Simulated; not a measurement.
**7 guesses for Sn₂GeSe₂ and where they end**

All numbers below come from DFT PBE, scalar-relativistic, plane waves, PAW. Settings: cutoff 420 eV, Γ-centred meshes spaced at most about 0.3 Å⁻¹, and about 0.25 Å⁻¹ or finer for metals (2π included), Gaussian smearing. No spin polarisation in the final relaxations.

Each guess was relaxed in cell and atoms at zero pressure, within the symmetry of its start. Temperature and zero-point effects are left out. Coordination counts Ge or Se atoms around Sn (for each partner element, those within 1.25 times its shortest distance or 1.15 times the sum of covalent radii, where it is the nearest in units of that sum or under 1.3; the shortest distance is added where it is long for a bond; a slash parts the counts of unlike sites).

```csv
guess,made from,start group,V start (Å³/atom),end group,V end (Å³/atom),coordination at the end,gap on mesh (eV),E over the lowest end (meV/atom)
1,Sr2ZnAs2 type,P-6m2,30.5,P-6m2,26.5,Sn 9 from 3.2 Å,0,154
2,YbZn2Sb2 type,P-3m1,30.2,P-3m1,25.6,Sn 3,0,0
3,random cell,P6/mmm,26.1,?,?,?,?,?
4,HoGe2Rh2 type,I4/mmm,25.2,I4/mmm,27.9,Sn 5,0,191
5,random cell,P4/mmm,29.9,P4/mmm,35.3,Sn 2/4,0,334
6,BaP2Pd2 type,P4/mmm,26.0,P4/mmm,26.9,Sn 4 from 3.2 Å,0,326
7,TmSi2Ru2 type,I4/mmm,26.5,I4/mmm,27.9,Sn 4,0,225
```

Guess 3 as it starts:

```cif
data_structure
_symmetry_space_group_name_H-M 'P6/mmm'
_symmetry_Int_Tables_number 191
_cell_length_a 4.5088
_cell_length_b 4.5088
_cell_length_c 7.4062
_cell_angle_alpha 90.000
_cell_angle_beta 90.000
_cell_angle_gamma 120.000
_cell_volume 130.39
loop_
_atom_site_label
_atom_site_type_symbol
_atom_site_symmetry_multiplicity
_atom_site_Wyckoff_symbol
_atom_site_fract_x
_atom_site_fract_y
_atom_site_fract_z
_atom_site_occupancy
Sn1 Sn 2 d 0.33333 0.66667 0.50000 1
Ge1 Ge 1 a 0.00000 0.00000 0.00000 1
Se1 Se 2 c 0.33333 0.66667 0.00000 1
```

Task: Predict the end of this guess and its energy over the lowest end.

Result: It ends in space group P6/mmm (No. 191), with a = 5.234 Å, c = 5.744 Å, 27.3 Å³/atom and no gap. It lies 0.32 eV/atom over the lowest end, above guess 7 and within the noise of guess 6. Counting Ge or Se atoms around Sn, this end has Sn 2 and the lowest (guess 2) has Sn 3.

```cif
data_structure
_symmetry_space_group_name_H-M 'P6/mmm'
_symmetry_Int_Tables_number 191
_cell_length_a 5.2340
_cell_length_b 5.2340
_cell_length_c 5.7442
_cell_angle_alpha 90.000
_cell_angle_beta 90.000
_cell_angle_gamma 120.000
_cell_volume 136.28
loop_
_atom_site_label
_atom_site_type_symbol
_atom_site_symmetry_multiplicity
_atom_site_Wyckoff_symbol
_atom_site_fract_x
_atom_site_fract_y
_atom_site_fract_z
_atom_site_occupancy
Sn1 Sn 2 d 0.33333 0.66667 0.50000 1
Ge1 Ge 1 a 0.00000 0.00000 0.00000 1
Se1 Se 2 c 0.33333 0.66667 0.00000 1
```

The zero of energy is the elements' standard structures at the same level; no fitted shifts are applied. The references include grey tin.

Task: Is the lowest end bound against the elements?

Result: Yes: its formation energy is −0.13 eV/atom. Whether it is stable depends on the other phases of the system, which aren't compared here.

For metals, differences of a few meV/atom aren't resolved. The reference form of Se is held partly by dispersion forces, which this level lacks. Cells relaxed within their symmetry can be saddle points. A lower structure may well exist outside this small set. Some candidate types were left out of the draw beforehand, so a known form may be missing.

Time and hardware: 7 of the runs behind this (PBE cell relaxation; inputs of 5 atoms) needed 33 to 65 s of wall time each (median 47 s), on one thread of AMD EPYC 9R45 (Zen 5). Launch command: `dft run input.yaml --threads 1 --pin off --max-ram 2560MiB --backend cpu --events-out ev --progress --plain --runs-dir out`. The hosts were shared, and the program was a development build.
